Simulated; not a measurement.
The guess for Zr2Te3Pd2 was made by a generator: random cell by space group and Wyckoff sites (I4/mmm, No. 139). Lengths were set from tabulated atomic sizes, so they are only a guess.

```yaml
crystal:
  lattice:
    - [-3.13815, 3.13815, 5.02263]
    - [3.13815, -3.13815, 5.02263]
    - [3.13815, 3.13815, -5.02263]
  atoms:
    - { symbol: Zr, position: [0.28860, 0.28860, 0.00000] }
    - { symbol: Zr, position: [0.71140, 0.71140, 0.00000] }
    - { symbol: Te, position: [0.50000, 0.50000, 0.00000] }
    - { symbol: Te, position: [0.75000, 0.25000, 0.50000] }
    - { symbol: Te, position: [0.25000, 0.75000, 0.50000] }
    - { symbol: Pd, position: [0.50000, 0.00000, 0.50000] }
    - { symbol: Pd, position: [0.00000, 0.50000, 0.50000] }
```

All numbers below come from DFT PBE, scalar-relativistic, plane waves, PAW. Cutoff 420 eV, Gaussian smearing, Γ-centred meshes. Cell and atoms relax first on a coarse mesh, the cell is then made exact in the group found at 0.06 to 0.08 Å, and last on a converged mesh; the steps can't lower the symmetry of their start. A test start found moments, so the last steps have collinear spin.

A guess keeps its type if space group and coordination stay and the shape of the cell changes little (axis ratios within about 15 %, angles within 6°); the volume may change.

Task: Will the relaxed cell still be of the starting type?

Result: It doesn't keep its type. The symmetry stays I4/mmm (No. 139). The volume per atom shrinks by 17.2 %, from 28.3 to 23.4 Å³. The shortest distance goes from 2.12 Å (Zr–Te) to 2.71 Å (Te–Pd). The ratio c/a of the conventional cell changes by a factor of 1.28. Counting neighbours within 15 % of an atom's shortest distance, the start has Pd 2, Te 2, Zr 1 and the end Pd 8, Te 4/6, Zr 9. In detail, at the end Zr is surrounded by 4 Te at 2.98 Å, 1 Zr at 3.07 Å and 4 Pd at 3.12 Å; Te on a site of symmetry 4/mmm is surrounded by 4 Pd at 2.71 Å; around Pd lie 4 Te at 2.71–2.78 Å and 4 Zr at 3.12 Å; 1 more site not described.

```xyz
7
Lattice="-2.7146 2.7146 5.5557 2.7146 -2.7146 5.5557 2.7146 2.7146 -5.5557" Properties=species:S:1:pos:R:3 pbc="T T T"
Zr    0.0000    0.0000    1.5370
Zr    0.0000    0.0000    9.5744
Te    0.0000    0.0000    5.5557
Te    0.0000    2.7146    2.7779
Te    2.7146    0.0000    2.7779
Pd    0.0000    2.7146    0.0000
Pd    2.7146    0.0000    0.0000
```

The last run used collinear spin, an 8×8×8 mesh for its 7-atom cell and Gaussian smearing of 0.10 eV. These runs have no spin–orbit coupling, which can matter for Te. Symmetry constrained the relaxation, so the result can be a saddle point. Another cell of the same search, in P2_1/m, lies 164 meV/atom lower, so this cell isn't the stable form at this level.

In counts of neighbours, a slash parts the counts of unlike sites.

Wall-clock times, where recorded: PBE single point (7 atoms), 32 s on one thread; PBE cell relaxation (3 runs, 7 to 14 atoms), 3.7 to 14 min each on 1 to 4 threads. They ran on Intel Xeon at 2.7 GHz. Launch command of the longest: `dft run input.yaml --threads 1 --pin off --max-ram 2560MiB --backend cpu --events-out ev --progress --plain --runs-dir out`. This isn't a like-for-like benchmark. The hosts were shared with other jobs. The program was a development build.
